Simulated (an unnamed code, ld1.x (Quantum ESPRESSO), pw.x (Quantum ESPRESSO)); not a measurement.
## C: does the ultrasoft potential hold in the solid?

- Element: C
- Generator: ld1.x (Quantum ESPRESSO) 7.5
- Type: ultrasoft
- Functional: LDA (PW92)
- Relativity: scalar-relativistic
- Frozen core: [He]
- Valence charge: 4
- Reference configuration: 2s1.5 2p2.5
- Partial waves: 2s (bound): rcut 1.05, rcutus 1.35 bohr; 2s channel at -0.6 Ry: rcut 1.05, rcutus 1.35 bohr; 2p (bound): rcut 2.40, rcutus 2.95 bohr; 2p channel at 4.7 Ry: rcut 2.40, rcutus 2.95 bohr; 3d channel at 0.4 Ry: rcut 2.20, rcutus 2.85 bohr; 3d channel at 0.95 Ry: rcut 2.20, rcutus 2.85 bohr
- Local potential: all-electron potential smoothed inside 1.05 bohr (lloc = -1)
- Core correction: none
- Augmentation charge: PSQ, inside the norm-conserving radii

Crystal test: bcc C in pw.x 7.5, no spin, 18³ k-points, Fermi–Dirac smearing 0.01 Ry, cutoffs 40/340 Ry. The lattice is a test structure that the element need not adopt, and mesh and smearing are coarse.

pw.x input:

```
&control
  calculation='scf', prefix='x', pseudo_dir='./', outdir='./tmp', tstress=.true., disk_io='low'
/
&system
  ibrav=0, nat=1, ntyp=1, ecutwfc=40, ecutrho=340, nbnd=9,
  occupations='smearing', smearing='fd', degauss=0.01
/
&electrons
  conv_thr=1e-09, mixing_beta=0.4, electron_maxstep=70
/
ATOMIC_SPECIES
C 1.0 C.UPF
CELL_PARAMETERS angstrom
  -1.15692109 1.15692109 1.15692109
  1.15692109 -1.15692109 1.15692109
  1.15692109 1.15692109 -1.15692109
ATOMIC_POSITIONS crystal
C 0.0000 0.0000 0.0000
K_POINTS automatic
18 18 18 0 0 0
```

```bash
pw.x < C.scf.in > C.scf.out
```

Question: How does the run end?

Answer: It converges; the pressure is 128.09 GPa against 4.60 GPa from all-electron LAPW. The largest radius (2.95 bohr) exceeds half the bond length (1.89 bohr), so the spheres overlap, which is one possible source of error among others. Atomic configuration tests: 1 of 9 tests not solved or not reliable. The logarithmic derivative shows an extra or strongly shifted pseudo pole above the reference energy (d near 1.17 Ry). A pressure error of this size marks a broken potential; the numbers have no physical meaning. The log shows:

```
     [... 3 repeated lines left out ...]
     total energy              =     -10.89739999 Ry
     estimated scf accuracy    <       0.00760766 Ry
     iteration #  2     ecut=    40.00 Ry     beta= 0.40
     total energy              =     -10.89762368 Ry
     estimated scf accuracy    <       0.00186809 Ry
     iteration #  3     ecut=    40.00 Ry     beta= 0.40
     [... 2 repeated lines left out ...]
     total energy              =     -10.89826484 Ry
     estimated scf accuracy    <       0.00005744 Ry
     iteration #  4     ecut=    40.00 Ry     beta= 0.40
     [... 57 repeated lines left out ...]
     total energy              =     -10.89874977 Ry
     estimated scf accuracy    <       0.00000776 Ry
     iteration #  5     ecut=    40.00 Ry     beta= 0.40
     [... 7 repeated lines left out ...]
     total energy              =     -10.89876361 Ry
     estimated scf accuracy    <       0.00000011 Ry
     iteration #  6     ecut=    40.00 Ry     beta= 0.40
     [... 5 repeated lines left out ...]
     total energy              =     -10.89876509 Ry
     estimated scf accuracy    <       0.00000012 Ry
     iteration #  7     ecut=    40.00 Ry     beta= 0.40
     [... 2 repeated lines left out ...]
     total energy              =     -10.89876510 Ry
     estimated scf accuracy    <          4.5E-09 Ry
     iteration #  8     ecut=    40.00 Ry     beta= 0.40
     [... 1 repeated lines left out ...]
     the Fermi energy is    13.1352 ev
!    total energy              =     -10.89876511 Ry
     estimated scf accuracy    <          4.8E-10 Ry
     smearing contrib. (-TS)   =      -0.00152259 Ry
     The total energy is F=E-TS. E is the sum of the following terms:
     one-electron contribution =       5.36767507 Ry
     hartree contribution      =       0.35983322 Ry
     xc contribution           =      -3.30802991 Ry
     ewald contribution        =     -13.31672090 Ry
     convergence has been achieved in   8 iterations
          total   stress  (Ry/bohr**3)                   (kbar)     P=     1280.89
```

One of the runs behind this took 0.98 s on one thread of Arm Neoverse V2. The host was shared with other jobs, which can slow a run.
